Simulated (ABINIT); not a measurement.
Runs of ABINIT 10.8.3 (patched build) on TiO. It takes space group P4/mmm (No. 123, tetragonal). The conventional cell has a = 3.009 Å, b = 3.009 Å, c = 3.680 Å, α = 90.00°, β = 90.00°, γ = 90.00°. Around Ti (site symmetry 4/mmm) lie 2 O at 1.84 Å. O (site symmetry 4/mmm) has 2 Ti at 1.84 Å as nearest neighbours. The cell was built by a generator and needn't be a form met in nature.

```tsv
level	cutoff (eV)	fine-grid cutoff	gap on the mesh (eV)	pressure (GPa)
AM05	762	1360.57 eV	none	(a)
PBEsol	762	1360.57 eV	none	-3.5
PW91	762	1360.57 eV	none	-0.5
PBE	626	1224.51 eV	none	0.4
SCAN	762	1360.57 eV	none	-
```

Alike in all rows: task single point; potentials or basis JTH PAW PBE v2.0; no spin polarisation; cell as given; k mesh 9 × 9 × 7; smearing fermi-dirac 0.05 eV.

Q: Estimate the missing entries.

A: (a) -3.0.

Caveats: semilocal functionals often make such compounds metallic where correlation or magnetic order opens a gap, which also shifts bond lengths; the PAW data sets were made with another functional, which shifts forces and pressure a little (some runs).

A k mesh can miss the band edges.

A gap of «none» marks a metal or a gap under the smearing width.

Not every run made on this cell is shown here.

Wall time of the runs with 2 atoms in the input: PBE single point, 35 s; AM05 single point, 62 s; PBEsol single point, 69 s; PW91 single point, 71 s; SCAN single point, 2.9 min. They ran on one thread of Arm Neoverse V1 or Intel Xeon Platinum 8488C (Sapphire Rapids). Each time covers all that its run computed. The hosts were shared, so the times are rough.
